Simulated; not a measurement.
Method: r2SCAN, no spin polarisation; PAW, plane waves to 500 eV, 6×6×6 Γ-centred mesh, gaussian occupations (width 0.1158 eV), atoms fixed.

Computed maps in the lattice plane spanned by a (left to right, 4.84 Å, 15 points from zero) and b (bottom to top, 4.84 Å, 15 points from zero), 60° apart, at height 0.731 along c. The fields are smooth PAW ones with compensation charges, not the true ones near nuclei.

Valence density. Digits on a logarithmic scale: 0 up to 0.03 e/Å³, each further digit a factor of 1.6, 9 from 1.3 e/Å³ up:
```
122247999974211
111125899975211
222223578864211
345433345553212
467765334433212
479998544433322
469999854444554
668999974345777
978999975335899
999999975335899
999999864223699
999999864212489
998899986421257
676689999642124
344469999963112
```

ELF. Ten even steps from '0' (0.01) to '9' (0.89):
```
000018956996000
000005998996000
000000589875000
266410024431000
589973000000000
289998400000000
049868930002551
216726981004897
844976995004999
685498885003885
289015421001795
779404410000599
996459864200079
984148879840016
252028628982000
```

Q: The cell is CaMnC$_{2}$O$_{6}$. Which atoms lie within 0.2 Å of this plane, and where (fractions of a and b)?

A: C at (0.24, 0.24), O at (0.48, 0.97), O at (0.28, 0.48), O at (0.97, 0.28). The whole cell:
```
CELL_PARAMETERS angstrom
2.41967 4.19099 0.00000
-2.41967 4.19099 0.00000
0.00000 -2.79400 5.40017
ATOMIC_POSITIONS crystal
Ca 0.00000 0.00000 0.00000
Mn 0.50000 0.50000 0.50000
C 0.24350 0.24350 0.73050
C 0.75650 0.75650 0.26950
O 0.48140 0.97190 0.73200
O 0.27870 0.48140 0.73200
O 0.97190 0.27870 0.73200
O 0.51860 0.02810 0.26800
O 0.72130 0.51860 0.26800
O 0.02810 0.72130 0.26800
```

Origin: a known structure type with other elements, at an estimated volume, so it need not be a known compound. Caveats: no spin polarisation, so a magnetic state may lie lower; atoms or cell far from equilibrium.

Run time: the run behind this (10 atoms in its input) took 2.1 min on one thread (processor not recorded). The program was a development build.
